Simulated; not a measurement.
# K3IO: the cost of one run

Program: an electronic-structure code. Level of theory: DFT PBE, scalar-relativistic, plane waves, PAW. These are calculated values, not measurements.

1 further run of the same task is left out (it didn't finish).

## 1. The structure to begin with

Symmetry: Pm-3m, No. 221, cubic system. Conventional cell: a = 5.283 Å, b = 5.283 Å, c = 5.283 Å, α = 90.00°, β = 90.00°, γ = 90.00°. Around K (site symmetry 4/mmm) lie 2 O at 2.64 Å and 8 K at 3.74 Å and 4 I at 3.74 Å. I (site symmetry m-3m) has 12 K at 3.74 Å as nearest neighbours. O (site symmetry m-3m) is surrounded by 6 K at 2.64 Å.

As a file:

```cif
data_structure
_symmetry_space_group_name_H-M 'P 1'
_symmetry_Int_Tables_number 1
_cell_length_a 5.2830
_cell_length_b 5.2830
_cell_length_c 5.2830
_cell_angle_alpha 90.000
_cell_angle_beta 90.000
_cell_angle_gamma 90.000
_cell_volume 147.45
loop_
_atom_site_label
_atom_site_type_symbol
_atom_site_fract_x
_atom_site_fract_y
_atom_site_fract_z
_atom_site_occupancy
K1 K 0.50000 0.00000 0.00000 1
K2 K 0.00000 0.50000 0.00000 1
K3 K 0.00000 0.00000 0.50000 1
I1 I 0.50000 0.50000 0.50000 1
O1 O 0.00000 0.00000 0.00000 1
```

Source of the structure: the Crystallography Open Database.

## 2. A first look at the start

input.yaml reads:

```yaml
crystal:
  lattice:
    - [5.283, 0.0, 0.0]
    - [0.0, 5.283, 0.0]
    - [0.0, 0.0, 5.283]
  atoms:
    - { symbol: K, position: [0.5, 0.0, 0.0] }
    - { symbol: K, position: [0.0, 0.5, 0.0] }
    - { symbol: K, position: [0.0, 0.0, 0.5] }
    - { symbol: I, position: [0.5, 0.5, 0.5] }
    - { symbol: O, position: [0.0, 0.0, 0.0] }
basis:
  ecutwfc: 420
kpoints:
  mp_grid: { grid: [4, 4, 4] }
hamiltonian:
  xc: pbe
scf:
  occupations: { method: gaussian, width: 0.1 }
output:
  forces: true
  stress: true
  eigenvalues: true
```

On the command line:

```
dft run input.yaml --threads 1 --pin off --max-ram 1228MiB --backend cpu --events-out ev --progress --plain --runs-dir out
```

**Question.** How long does this run take on 1 thread of Arm Neoverse N1, shared host, and how much memory does it need?

About 5.4 s, with a peak of 0.42 GiB.
